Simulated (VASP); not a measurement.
# Sc (P4/mmm) in VASP: notebook, part 2 of 2

VASP 6.6.1. The steps go on from the part before.

**3. Electric field gradients, PBE (x and y stretched by +3 %, z held, PAW files)**

The input, INCAR:

```
SYSTEM = Sc
PREC = Accurate
ENCUT = 520
EDIFF = 1E-8
ISMEAR = -1
SIGMA = 0.05
LREAL = .False.
LASPH = .True.
NELM = 100
ALGO = Fast
ISIF = 2
LWAVE = .False.
LCHARG = .False.
GGA = PE
LEFG = .True.
NBANDS = 12
```

The input, KPOINTS:

```
regular mesh
0
Gamma
  12 12 12
  0 0 0
```

The input, POSCAR:

```
Sc
1.0
    3.0576497817      0.0000000000      0.0000000000
    0.0000000000      3.0576497817      0.0000000000
    0.0000000000      0.0000000000      2.9685920211
Sc
1
Direct
    0.0000000000      0.0000000000      0.0000000000
```

Potentials or basis: VASP PAW PBE potentials, release 64 (Sc_sv).

Launch:

```sh
$ cat potpaw_PBE.64/Sc_sv/POTCAR > POTCAR
$ mpirun -np 1 vasp_std > vasp.out
```

OUTCAR:

```text
SYSTEM = Sc
   PREC = Accurate
   ENCUT = 520
   EDIFF = 1E-8
   ISMEAR = -1
   LREAL = .False.
   LASPH = .True.
   NELM = 100
   ISIF = 2
   GGA = PE

 ion  position               nearest neighbor table
   1  0.000  0.000  0.000-

  LATTYP: Found a simple tetragonal cell.
 ALAT       =     3.0576497817
 C/A-ratio  =     0.9708737864

  Lattice vectors:

 A1 = (   3.0576497817,   0.0000000000,   0.0000000000)
 A2 = (   0.0000000000,   3.0576497817,   0.0000000000)
 A3 = (   0.0000000000,   0.0000000000,   2.9685920211)

Analysis of symmetry for initial positions (statically):
=====================================================================
 Subroutine PRICEL returns:
 Original cell was already a primitive cell.

 Routine SETGRP: Setting up the symmetry group for a
 simple tetragonal supercell.

 Subroutine GETGRP returns: Found 16 space group operations
 (whereof 16 operations were pure point group operations)
 out of a pool of 16 trial point group operations.

The static configuration has the point symmetry D_4h.

Analysis of symmetry for dynamics (positions and initial velocities):
=====================================================================
 Subroutine PRICEL returns:
 Original cell was already a primitive cell.

 Routine SETGRP: Setting up the symmetry group for a
 simple tetragonal supercell.

 Subroutine GETGRP returns: Found 16 space group operations
 (whereof 16 operations were pure point group operations)
 out of a pool of 16 trial point group operations.

The dynamic configuration has the point symmetry D_4h.

 Subroutine INISYM returns: Found 16 space group operations
 (whereof 16 operations are pure point group operations),
 and found     1 'primitive' translations

----------------------------------------------------------------------------------------

                                     Primitive cell

  volume of cell :      27.7540

  direct lattice vectors                    reciprocal lattice vectors
     3.057649782  0.000000000  0.000000000     0.327048574  0.000000000  0.000000000
     0.000000000  3.057649782  0.000000000     0.000000000  0.327048574  0.000000000
     0.000000000  0.000000000  2.968592021     0.000000000  0.000000000  0.336860031

  length of vectors
     3.057649782  3.057649782  2.968592021     0.327048574  0.327048574  0.336860031

  position of ions in fractional coordinates (direct lattice)
     0.000000000  0.000000000  0.000000000

  ion indices of the primitive-cell ions
   primitive index   ion index
                 1           1

----------------------------------------------------------------------------------------

 KPOINTS: regular mesh

Automatic generation of k-mesh.
 Grid dimensions read from file:
 generate k-points for:   12   12   12

 Generating k-lattice:

  Cartesian coordinates                     Fractional coordinates (reciprocal lattice)
     0.027254048  0.000000000  0.000000000     0.083333333  0.000000000  0.000000000
[... 73 lines left out ...]
   EFERMI =   0.00;   METHOD = LEGACY
   ISMEAR =    -1;   SIGMA  =   0.05  broadening in eV -4-tet -1-fermi 0-gaus
   EFERMI_NEDOS =   21; number of points for ismear=-14 and -15
   IALGO  =     68    algorithm
   IMIX   =      4    mixing-type and parameters
     AMIX     =   0.40;   BMIX     =  1.00
     AMIX_MAG =   1.60;   BMIX_MAG =  1.00
  volume/ion in A,a.u.               =      27.75       187.29
  Fermi-wavevector in a.u.,A,eV,Ry     =   1.202533  2.272458 19.675194  1.446086
  Thomas-Fermi vector in A             =   2.338312
   LORBIT       =      0    0 simple, 1 ext, 2 COOP (PROOUT), +10 PAW based schemes
   GGA     = PE    functional components
   LHFCALC =     F    Hartree Fock is set to
   AEXX    =    0.0000 exact exchange contribution
   IVDW    =     0    specifies the selected vdW correction
   LEPSILON=     F    determine dielectric tensor
   LRPA    =     F    only Hartree local field effects (RPA)
 non-spin polarized calculation
 RMM-DIIS sequential band-by-band and
  energy-cutoff  :      520.00
  volume of cell :       27.75
 maximum number of plane-waves:       763
 NGX is ok and might be reduce to    24
   NGX = 11   NGY = 11   NGZ = 11

 number of electron      11.0000001 magnetization

 Free energy of the ion-electron system (eV)
  ---------------------------------------------------
  ext. energy  EPLUGINS =         0.00000000
  ---------------------------------------------------
  free energy    TOTEN  =        -5.48436737 eV

  energy without entropy =       -5.45784661  energy(sigma->0) =       -5.47110699

 E-fermi :   3.1189     XC(G=0):  -9.3492

 val. band max:        3.1171030412   @ k =   0.3333   0.0000   0.0833
 cond. band min:       3.1263073522   @ k =   0.5000   0.4167   0.3333
 fundamental gap:      0.0092043110
 Fermi energy:         3.1189043027

 k-point     1 :       0.0000    0.0000    0.0000
  band No.  band energies     occupation
      1     -46.6910      2.00000
      2     -25.1314      2.00000
      3     -25.1314      2.00000
      4     -25.0452      2.00000
      5      -1.7653      2.00000
      6       2.6756      1.99972
      7       2.6849      1.99966
      8       6.5293      0.00000
      9       6.6728      0.00000
     10       6.6728      0.00000
     11      14.4553      0.00000
     12      14.4554      0.00000
[... 331 lines left out ...]
 k-point    24 :       0.4167    0.3333    0.0000
  band No.  band energies     occupation
      1     -46.6180      2.00000
      2     -25.4579      2.00000
      3     -25.3813      2.00000
      4     -24.9915      2.00000
      5       1.6899      2.00000
      6       2.8321      1.99357
      7       4.7540      0.00000
      8       5.5358      0.00000
      9       5.6760      0.00000
     10       5.9186      0.00000
     11       8.6319      0.00000
     12      12.3742      0.00000

 [... further k-points ...]

------------------------ aborting loop because EDIFF is reached ----------------------------------------

  FORCE on cell =-STRESS in cart. coord.  units (eV):
  Direction    XX          YY          ZZ          XY          YZ          ZX
  --------------------------------------------------------------------------------------
  -------------------------------------------------------------------------------------
  Total       -0.3516043     -0.3516043     -0.2757386      0.0000000      0.0000000      0.0000000
  in kB      -20.2973215    -20.2973215    -15.9177663      0.0000000      0.0000000      0.0000000
  external PRESSURE =     -18.8374698 kB  Pullay stress =       0.0000000 kB

 VOLUME and BASIS-vectors are now :
 -----------------------------------------------------------------------------
  energy-cutoff  :      520.00
  volume of cell :       27.75
      direct lattice vectors                 reciprocal lattice vectors
     3.057649782  0.000000000  0.000000000     0.327048574  0.000000000  0.000000000
     0.000000000  3.057649782  0.000000000     0.000000000  0.327048574  0.000000000
     0.000000000  0.000000000  2.968592021     0.000000000  0.000000000  0.336860031

 POSITION                                       TOTAL-FORCE (eV/Angst)
 -----------------------------------------------------------------------------------
      0.00000      0.00000      0.00000         0.000000      0.000000      0.000000
 -----------------------------------------------------------------------------------
    total drift:                                0.000000     -0.000000      0.000000

  FREE ENERGIE OF THE ION-ELECTRON SYSTEM (eV)
  ---------------------------------------------------
  free  energy   TOTEN  =        -5.4843673664 eV

  energy  without entropy=       -5.4578466065  energy(sigma->0) =       -5.47110699

 Electric field gradients (V/A^2)
---------------------------------------------------------------------
 ion       V_xx      V_yy      V_zz      V_xy      V_xz      V_yz
---------------------------------------------------------------------
   1      -1.211    -1.211     2.423     0.000    -0.000     0.000
---------------------------------------------------------------------

 Electric field gradients after diagonalization (V/A^2)
 (convention: |V_zz| > |V_xx| > |V_yy|)
----------------------------------------------------------------------
 ion       V_xx      V_yy      V_zz     asymmetry (V_yy - V_xx)/ V_zz
----------------------------------------------------------------------
   1      -1.211    -1.211     2.423       0.000
----------------------------------------------------------------------

           NMR quadrupolar parameters

 Cq : quadrupolar parameter    Cq=e*Q*V_zz/h
 eta: asymmetry parameters     (V_yy - V_xx)/ V_zz
 Q  : nuclear electric quadrupole moment in mb (millibarn)
----------------------------------------------------------------------
 ion       Cq(MHz)       eta       Q (mb)
----------------------------------------------------------------------
   1       0.006       0.000       1.000
----------------------------------------------------------------------
```

OSZICAR:

```text
N       E                     dE             d eps       ncg     rms          rms(c)
DAV:   1     0.756669467019E+02    0.75667E+02   -0.50004E+03  4736   0.865E+02
DAV:   2    -0.457569747900E+01   -0.80243E+02   -0.78721E+02  4708   0.284E+02
DAV:   3    -0.615495857136E+01   -0.15793E+01   -0.15259E+01  6316   0.508E+01
DAV:   4    -0.618418471362E+01   -0.29226E-01   -0.29171E-01  5828   0.563E+00
DAV:   5    -0.618464401896E+01   -0.45931E-03   -0.45929E-03  6344   0.679E-01    0.482E+00
RMM:   6    -0.552950350655E+01    0.65514E+00   -0.65723E-01  4875   0.101E+01    0.125E+00
RMM:   7    -0.548874601851E+01    0.40757E-01   -0.43540E-01  5954   0.522E+00    0.652E-01
RMM:   8    -0.548534338248E+01    0.34026E-02   -0.30517E-02  5286   0.243E+00    0.376E-01
RMM:   9    -0.548501846675E+01    0.32492E-03   -0.13694E-02  5668   0.100E+00    0.141E-01
RMM:  10    -0.548427520675E+01    0.74326E-03   -0.18896E-03  5521   0.670E-01    0.465E-02
RMM:  11    -0.548441260315E+01   -0.13740E-03   -0.80850E-04  6663   0.219E-01    0.364E-02
RMM:  12    -0.548436493262E+01    0.47671E-04   -0.99019E-05  5540   0.138E-01    0.892E-03
RMM:  13    -0.548436719339E+01   -0.22608E-05   -0.26774E-05  5865   0.470E-02    0.590E-03
RMM:  14    -0.548436749865E+01   -0.30526E-06   -0.26962E-06  6341   0.176E-02    0.177E-03
RMM:  15    -0.548436743678E+01    0.61866E-07   -0.75707E-07  5679   0.101E-02    0.133E-03
RMM:  16    -0.548436742916E+01    0.76179E-08   -0.15995E-07  5767   0.476E-03    0.429E-04
RMM:  17    -0.548436737430E+01    0.54863E-07   -0.26247E-08  4547   0.219E-03    0.128E-04
RMM:  18    -0.548436736644E+01    0.78599E-08   -0.51737E-09  3287   0.135E-03
   1 F= -.54843674E+01 E0= -.54711070E+01  d E =-.265208E-01
```

stdout:

```text
POSCAR found type information on POSCAR Sc
 POSCAR found :  1 types and       1 ions
 scaLAPACK will be used
 LDA part: xc-table for (Slater+PW92), standard interpolation
 POSCAR, INCAR and KPOINTS ok, starting setup
 FFT: planning ... GRIDC
 FFT: planning ... GRID_SOFT
 FFT: planning ... GRID
 WAVECAR not read
 entering main loop
ion   1
```

Run time: 53 s. Hardware: 1 thread of Intel Xeon Platinum 8375C at 2.90GHz (Ice Lake), shared host; peak memory 0.18 GiB.

Results:

- Free energy: -5.4844 eV
- Pressure: -1.9 GPa
- Band gap on the k mesh: none (metal or under the smearing width)

Levels at points of the mesh, in eV from the Fermi level:
```tsv
k point	band 4	band 5	band 6	band 7	band 8	band 9
(0.00, 0.00, 0.00)	-28.16	-4.88	-0.44	-0.43	3.41	3.55
(0.50, 0.00, 0.00)	-28.13	-1.75	-0.63	0.08	2.04	2.29
(0.50, 0.50, 0.00)	-28.10	-1.53	0.04	2.56	2.56	3.19
(0.00, 0.00, 0.50)	-28.20	-1.54	-0.40	0.20	1.97	1.97
(0.50, 0.00, 0.50)	-28.17	-1.56	0.25	2.28	2.41	3.45
(0.50, 0.50, 0.50)	-28.52	-0.44	-0.44	-0.24	4.30	4.50
```

Electric field gradients, principal values (V/Å²):
```csv
atom,Vxx,Vyy,Vzz
1 Sc,-1.211,-1.211,2.423
```
